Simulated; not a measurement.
Level of theory: DFT PBE, scalar-relativistic, plane waves, PAW. Settings: cutoff 420 eV, Γ-centred meshes spaced at most about 0.3 Å⁻¹, and about 0.25 Å⁻¹ or finer for metals (2π included), Gaussian smearing. No spin polarisation.

Each guess is relaxed in cell and atoms at zero pressure, on a coarse mesh first where it starts far from rest and then on a converged one. The steps can't lower the symmetry of the start, but it can rise. Energies are static (0 K, no zero-point motion).

Two unrelaxed guesses for Li3Ta2O:

A.

```
CELL_PARAMETERS angstrom
4.39339 0.00000 0.00000
0.00000 4.39339 0.00000
0.00000 0.00000 4.67861
ATOMIC_POSITIONS crystal
Li 0.00000 0.00000 0.26199
Li 0.00000 0.00000 0.73801
Li 0.50000 0.50000 0.50000
Ta 0.50000 0.00000 0.00000
Ta 0.00000 0.50000 0.00000
O 0.50000 0.50000 0.00000
```

B.

```
CELL_PARAMETERS angstrom
2.54781 1.47098 3.32886
-2.54781 1.47098 3.32886
0.00000 -2.94195 3.32886
ATOMIC_POSITIONS crystal
Li 0.50000 0.50000 0.00000
Li 0.00000 0.50000 0.50000
Li 0.50000 0.00000 0.50000
Ta 0.18072 0.18072 0.18072
Ta 0.81928 0.81928 0.81928
O 0.50000 0.50000 0.50000
```

Question: Which guess leads to the lower structure, and by how much?

Answer: A ends lower, by 0.31 eV/atom. A: P4/mmm at 15.1 Å³/atom → P4/mmm at 17.6 Å³/atom; B: R-3m at 12.5 Å³/atom → R-3m at 12.8 Å³/atom. Counting Li or Ta atoms around O (for each partner element, those within 1.25 times its shortest distance or 1.15 times the sum of covalent radii, where it is the nearest in units of that sum or under 1.3; the shortest distance is added where it exceeds 1.18 times the sum of covalent radii), the end of A has O 4 and the end of B has O 12 from 2.3 Å. End of A. Conventional cell: a = 4.115 Å, c = 6.242 Å. Around Li on a site of symmetry 4mm lie 1 Li at 2.35 Å, 4 Ta at 2.83 Å and 4 Li at 3.14 Å; Ta is surrounded by 2 O at 2.06 Å, 4 Li at 2.83 Å and 4 Ta at 2.91 Å; O is surrounded by 4 Ta at 2.06 Å and 2 Li at 3.12 Å; 1 more site not described. End of B. Conventional cell: a = 4.911 Å, c = 11.002 Å. Li is surrounded by 2 O at 2.32 Å, 4 Li at 2.46 Å and 6 Ta at 2.74–2.79 Å; Ta has 1 Ta at 2.64 Å, 9 Li at 2.74–2.79 Å, 3 O at 2.88 Å and 3 Ta at 3.02 Å; O has 6 Li at 2.32 Å and 6 Ta at 2.88 Å.

Ends held by symmetry can be saddle points. Neither end is the lowest form computed: that has space group P-3m1 (No. 164) and lies 169 meV/atom below the better end. Spin–orbit coupling, which can matter for Ta, is left out. A magnetic state wasn't ruled out in cells without spin, among them P4/mmm, R-3m. Some structure types and database cells were kept out of the candidates from the start, so a known form may be missing.
